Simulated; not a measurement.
# 4 guesses for HfSi3W and where they end

All numbers below come from an electronic-structure code, DFT PBE, scalar-relativistic, plane waves, PAW. All cells share a 420 eV cutoff and Γ-centred k meshes spaced about 0.3 Å⁻¹ or finer (0.25 for metals, 2π included). No spin polarisation in the final relaxations.

Each guess was relaxed in cell and atoms at zero pressure, within the symmetry of its start. All energies are static (0 K, no zero-point motion). Coordination counts Si atoms around Hf and W (those within 1.25 times the shortest such distance or 1.15 times the sum of covalent radii; a plus sign parts nearer from farther groups).

| guess | made from | start group | V start (Å³/atom) | end group | V end (Å³/atom) | coordination at the end | gap on mesh (eV) | E over the lowest end (meV/atom) |
| --- | --- | --- | --- | --- | --- | --- | --- | --- |
| 1 | random cell | Fmm2 | 19.1 | I4mm | 15.8 | Hf 1+5, W 1+4+1 | 0 | 107 |
| 2 | a cell proposed by chemical analogy | I4mm | 15.7 | I4mm | 15.3 | Hf 9, W 9 | 0 | 0 |
| 3 | CeAl3Pd type | I-4m2 | 17.3 | ? | ? | ? | ? | ? |
| 4 | Mg3BiSb type | P3m1 | 20.4 | P3m1 | 17.0 | Hf 7, W 7 | 0 | 135 |

Guess 3 as it starts:

```cif
data_structure
_symmetry_space_group_name_H-M 'P 1'
_symmetry_Int_Tables_number 1
_cell_length_a 6.0335
_cell_length_b 6.0335
_cell_length_c 6.0335
_cell_angle_alpha 140.953
_cell_angle_beta 140.953
_cell_angle_gamma 56.409
_cell_volume 86.47
loop_
_atom_site_label
_atom_site_type_symbol
_atom_site_fract_x
_atom_site_fract_y
_atom_site_fract_z
_atom_site_occupancy
Hf1 Hf 0.00000 0.00000 0.00000 1
Si1 Si 0.61526 0.61526 0.00000 1
Si2 Si 0.38474 0.38474 0.00000 1
Si3 Si 0.75000 0.25000 0.50000 1
W1 W 0.25000 0.75000 0.50000 1
```

Problem. Predict the end of this guess and its energy over the lowest end.

Solution. It ends in space group I-4m2 (No. 119), with a = 3.681 Å, c = 11.475 Å, 15.5 Å³/atom and no gap. It lies 94 meV/atom over the lowest end, above guess 2 and below guess 1. Counting Si atoms around Hf and W, this end has Hf 8+4, W 8 and the lowest (guess 2) has Hf 9, W 9. This end holds Si–Si bonds in all directions (shortest 2.30 Å); in the lowest (guess 2) the shortest Si–Si distance is 2.59 Å, near bonding range too.

```xyz
5
Lattice="-1.8406 1.8406 5.7373 1.8406 -1.8406 5.7373 1.8406 1.8406 -5.7373" Properties=species:S:1:pos:R:3 pbc="T T T"
Hf    0.0000    0.0000    0.0000
Si    0.0000    0.0000    6.8887
Si    0.0000    0.0000    4.5859
Si    0.0000    1.8406    2.8687
W     1.8406    0.0000    2.8687
```

Formation energies are uncorrected and refer to the elements' standard structures at the same level.

Problem. Is the lowest end bound against the elements?

Solution. Yes: its formation energy is −0.27 eV/atom. A negative formation energy is needed for stability but isn't enough: competing phases decide.

For metals, differences of a few meV/atom aren't resolved. Spin–orbit coupling, which can matter for Hf and W, is left out. Cells relaxed within their symmetry can be saddle points. A lower structure may well exist outside this small set. Some candidate types were left out of the draw beforehand, so a known form may be missing.

Time and hardware: 8 of the runs behind this (PBE cell relaxation; inputs of 5 atoms) needed 34 s to 4.8 min of wall time each (median 1.9 min), on one thread of Intel Xeon Platinum 8259CL (Skylake/Cascade Lake). Launch command: `dft run input.yaml --threads 1 --pin off --max-ram 2560MiB --backend cpu --events-out ev --progress --plain --runs-dir out`. The hosts were shared, and the program was a development build.
